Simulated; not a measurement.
System: MnGa, 2 atoms in the cell.

Method: PBE with spin–orbit coupling, all-electron LAPW, point nucleus in a development build.

k-mesh 8×8×6 Γ-centred; Fermi–Dirac smearing of 0.1 eV; starting moments Mn1 3 μB along [0, 0, 1].

```
Mn Ga
1.0
     2.75000    0.00000    0.00000
     0.00000    2.75000    0.00000
     0.00000    0.00000    3.64000
Mn Ga
1 1
Direct
  0.00000 0.00000 0.00000
  0.50000 0.50000 0.50000
```

What pressure does the calculation give?

The pressure is -2.93 GPa, so at these settings the cell is stretched and would shrink.

The k-mesh is modest, so these values aren't fully converged in k. One magnetic order was tried; another may lie lower.
